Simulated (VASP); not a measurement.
# MgSe (strained zincblende): a r²SCAN single-point calculation in VASP

INCAR

```
LCHARG = .FALSE.
NELM = 120
ENCUT = 520
LWAVE = .FALSE.
NBANDS = 11
ISMEAR = 0
IBRION = -1
PREC = Accurate
ISIF = 2
METAGGA = R2SCAN
SIGMA = 0.01
LREAL = .FALSE.
EDIFF = 1E-7
ALGO = Normal
NSW = 0
LASPH = .TRUE.
```

KPOINTS

```
KPOINTS created by Atomic Simulation Environment
0
Gamma
8 8 8
0 0 0
```

KPOINTS_OPT

```
special points
6
Reciprocal
0.0000000000 0.0000000000 0.0000000000 1
-0.5000000000 -0.5000000000 0.0000000000 1
-0.3750000000 -0.3750000000 0.2500000000 1
-0.3750000000 0.0000000000 0.3750000000 1
0.0000000000 0.0000000000 0.5000000000 1
-0.5000000000 -0.2500000000 0.2500000000 1
```

POSCAR

```
Mg Se
 1.0000000000000000
     0.0000000000000000    3.0627477308000000    3.0627477308000000
     3.0627477308000000    0.0000000000000000    3.0627477308000000
     3.0627477308000000    3.0627477308000000    0.0000000000000000
 Mg  Se
   1   1
Cartesian
  0.0000000000000000  0.0000000000000000  0.0000000000000000
  1.5313738654000000  1.5313738654000000  1.5313738654000000
```

VASP ran with the recommended PBE PAW datasets (8 valence electrons in the cell).

Command

```
mpirun -np 1 vasp_std
```

From OUTCAR

```
k-points           NKPTS =     29   k-points in BZ     NKDIM =     29   number of bands    NBANDS=     11

   NELECT =       8.0000    total number of electrons

   dimension x,y,z NGX =    32 NGY =   32 NGZ =   32
   dimension x,y,z NGXF=    64 NGYF=   64 NGZF=   64

  energy-cutoff  :      520.00
  volume of cell :       57.46
      direct lattice vectors                 reciprocal lattice vectors
     0.000000000  3.062747731  3.062747731    -0.163252100  0.163252100  0.163252100
     3.062747731  0.000000000  3.062747731     0.163252100 -0.163252100  0.163252100
     3.062747731  3.062747731  0.000000000     0.163252100  0.163252100 -0.163252100

 k-points in reciprocal lattice and weights: KPOINTS created by Atomic Simulation Env
   0.00000000  0.00000000  0.00000000       0.002
   0.12500000  0.00000000  0.00000000       0.016
   0.25000000  0.00000000  0.00000000       0.016
   0.37500000  0.00000000  0.00000000       0.016
   0.50000000  0.00000000  0.00000000       0.008
   0.12500000  0.12500000  0.00000000       0.012
   0.25000000  0.12500000  0.00000000       0.047
   0.37500000  0.12500000  0.00000000       0.047
   ...

 E-fermi :  -0.0806

 k-point     1 :       0.0000    0.0000    0.0000
  band No.  band energies     occupation
      1     -11.8632      2.00000
      2      -0.1297      2.00000
      3      -0.1297      2.00000
      4      -0.1297      2.00000
      5       2.7872      0.00000
      6       7.4005      0.00000
      7       7.4005      0.00000
      8       7.4005      0.00000
      9      10.5774      0.00000
     10      10.5774      0.00000
     11      11.8435      0.00000

 k-point     2 :       0.1250    0.0000    0.0000
  band No.  band energies     occupation
      1     -11.8010      2.00000
      2      -0.8063      2.00000
      3      -0.1841      2.00000
      4      -0.1841      2.00000
      5       3.4644      0.00000
      6       7.2119      0.00000
      7       7.5659      0.00000
      8       7.5659      0.00000
      9      10.0647      0.00000
     10      10.0647      0.00000
     11      11.9387      0.00000

 k-point     3 :       0.2500    0.0000    0.0000
  band No.  band energies     occupation
      1     -11.6427      2.00000
      2      -1.9027      2.00000
      3      -0.3071      2.00000
      4      -0.3071      2.00000
      5       4.3061      0.00000
      6       7.3136      0.00000
      7       7.6577      0.00000
      8       7.6577      0.00000
      9      10.0373      0.00000
     10      10.0373      0.00000
     11      11.1243      0.00000

 k-point     4 :       0.3750    0.0000    0.0000
  band No.  band energies     occupation
      1     -11.4713      2.00000
      2      -2.7304      2.00000
      3      -0.4201      2.00000
      4      -0.4201      2.00000
      5       4.4869      0.00000
      6       7.3933      0.00000
      7       7.3933      0.00000
      8       7.9939      0.00000
      9      11.0732      0.00000
     10      11.2332      0.00000
     11      11.2332      0.00000

 k-point     5 :       0.5000    0.0000    0.0000
  band No.  band energies     occupation
      1     -11.3958      2.00000
      2      -3.0355      2.00000
      3      -0.4643      2.00000
      4      -0.4643      2.00000
      5       4.4634      0.00000
      6       7.2514      0.00000
      7       7.2514      0.00000
      8       8.2754      0.00000
      9      11.7054      0.00000
     10      12.9472      0.00000
     11      12.9472      0.00000

 k-point     6 :       0.1250    0.1250    0.0000
  band No.  band energies     occupation
      1     -11.7803      2.00000
      2      -0.8168      2.00000
      3      -0.3060      2.00000
      4      -0.3060      2.00000
      5       3.7047      0.00000
      6       6.8245      0.00000
      7       7.8181      0.00000
      8       7.8181      0.00000
      9       9.0884      0.00000
     10      10.8255      0.00000
     11      12.7970      0.00000

 k-point     7 :       0.2500    0.1250    0.0000
  band No.  band energies     occupation
      1     -11.6539      2.00000
      2      -1.6365      2.00000
      3      -0.4693      2.00000
      4      -0.4370      2.00000
      5       4.5290      0.00000
      6       6.5595      0.00000
      7       7.7314      0.00000
      8       8.1384      0.00000
      9       9.0399      0.00000
     10      10.9133      0.00000
     11      12.3455      0.00000

 k-point     8 :       0.3750    0.1250    0.0000
  band No.  band energies     occupation
      1     -11.4851      2.00000
      2      -2.4625      2.00000
      3      -0.6384      2.00000
      4      -0.5774      2.00000
      5       4.9268      0.00000
      6       6.7300      0.00000
      7       7.6087      0.00000
      8       7.9740      0.00000
      9      10.2009      0.00000
     10      11.8452      0.00000
     11      11.9267      0.00000

 k-point     9 :       0.5000    0.1250    0.0000
  band No.  band energies     occupation
      1     -11.3749      2.00000
      2      -2.9008      2.00000
      3      -0.8266      2.00000
      4      -0.5781      2.00000
      5       4.9701      0.00000
      6       6.5796      0.00000
      7       7.6768      0.00000
      8       8.4857      0.00000
      9      11.0831      0.00000
     10      12.5851      0.00000
     11      12.8582      0.00000

 k-point    10 :      -0.3750    0.1250    0.0000
  band No.  band energies     occupation
      1     -11.4000      2.00000
      2      -2.8030      2.00000
      3      -0.8969      2.00000
      4      -0.4730      2.00000
      5       5.0285      0.00000
      6       6.6883      0.00000
      7       7.6028      0.00000
      8       8.3353      0.00000
      9      10.8697      0.00000
     10      11.7235      0.00000
     11      12.7577      0.00000

 k-point    11 :      -0.2500    0.1250    0.0000
  band No.  band energies     occupation
      1     -11.5422      2.00000
      2      -2.2153      2.00000
      3      -0.7963      2.00000
      4      -0.3131      2.00000
      5       4.9474      0.00000
      6       6.9694      0.00000
      7       7.5399      0.00000
      8       7.7705      0.00000
      9       9.4479      0.00000
     10      11.3897      0.00000
     11      12.2157      0.00000

 k-point    12 :      -0.1250    0.1250    0.0000
  band No.  band energies     occupation
      1     -11.7065      2.00000
      2      -1.3977      2.00000
      3      -0.5104      2.00000
      4      -0.1883      2.00000
      5       4.2225      0.00000
      6       6.9348      0.00000
      7       7.7218      0.00000
      8       7.7666      0.00000
      9       9.2206      0.00000
     10      10.3700      0.00000
     11      12.6982      0.00000

 k-point    13 :       0.2500    0.2500    0.0000
  band No.  band energies     occupation
      1     -11.5699      2.00000
      2      -1.8312      2.00000
      3      -0.6827      2.00000
      4      -0.6827      2.00000
      5       4.7633      0.00000
      6       5.9221      0.00000
      7       8.0080      0.00000
      8       8.9004      0.00000
      9       8.9004      0.00000
     10      11.5648      0.00000
     11      14.4680      0.00000

 k-point    14 :       0.3750    0.2500    0.0000
  band No.  band energies     occupation
      1     -11.4333      2.00000
      2      -2.3239      2.00000
      3      -0.9610      2.00000
      4      -0.8235      2.00000
      5       4.8142      0.00000
      6       5.9573      0.00000
      7       7.8555      0.00000
      8       9.1522      0.00000
      9      10.1609      0.00000
     10      12.3992      0.00000
     11      13.6807      0.00000

 k-point    15 :       0.5000    0.2500    0.0000
  band No.  band energies     occupation
      1     -11.3224      2.00000
      2      -2.6323      2.00000
      3      -1.3777      2.00000
      4      -0.8270      2.00000
      5       4.9378      0.00000
      6       6.5384      0.00000
      7       7.9487      0.00000
      8       8.8309      0.00000
      9      10.8716      0.00000
     10      12.9200      0.00000
     11      13.6915      0.00000

 k-point    16 :      -0.3750    0.2500    0.0000
  band No.  band energies     occupation
      1     -11.3100      2.00000
      2      -2.6142      2.00000
      3      -1.6463      2.00000
      4      -0.6926      2.00000
      5       5.2913      0.00000
      6       6.7098      0.00000
      7       8.3613      0.00000
      8       8.5062      0.00000
      9      10.4732      0.00000
     10      10.9063      0.00000
     11      13.8521      0.00000

 ...

  Total       -1.3857184     -1.3857184     -1.3857184      0.0000000      0.0000000      0.0000000
  in kB      -38.6386449    -38.6386449    -38.6386449      0.0000000      0.0000000      0.0000000
  external PRESSURE =     -38.6386449 kB  Pullay stress =       0.0000000 kB

 POSITION                                       TOTAL-FORCE (eV/Angst)
 -----------------------------------------------------------------------------------
      0.00000      0.00000      0.00000        -0.000000     -0.000000     -0.000000
      1.53137      1.53137      1.53137         0.000000      0.000000      0.000000
 -----------------------------------------------------------------------------------
    total drift:                               -0.000002     -0.000002     -0.000002

  FREE ENERGIE OF THE ION-ELECTRON SYSTEM (eV)
  ---------------------------------------------------
  free  energy   TOTEN  =       -21.3322283321 eV

  energy  without entropy=      -21.3322283321  energy(sigma->0) =      -21.33222833
```

The gap between bands v and c is 2.92 eV. The least direct gap is 2.92 eV. The pressure is -3.9 GPa.

Band v is the last that the valence electrons fill when counted band by band, and c is the next.

The run took about 38 s on one core of a shared host (Intel Xeon Platinum 8488C) and held 0.19 GiB at most.
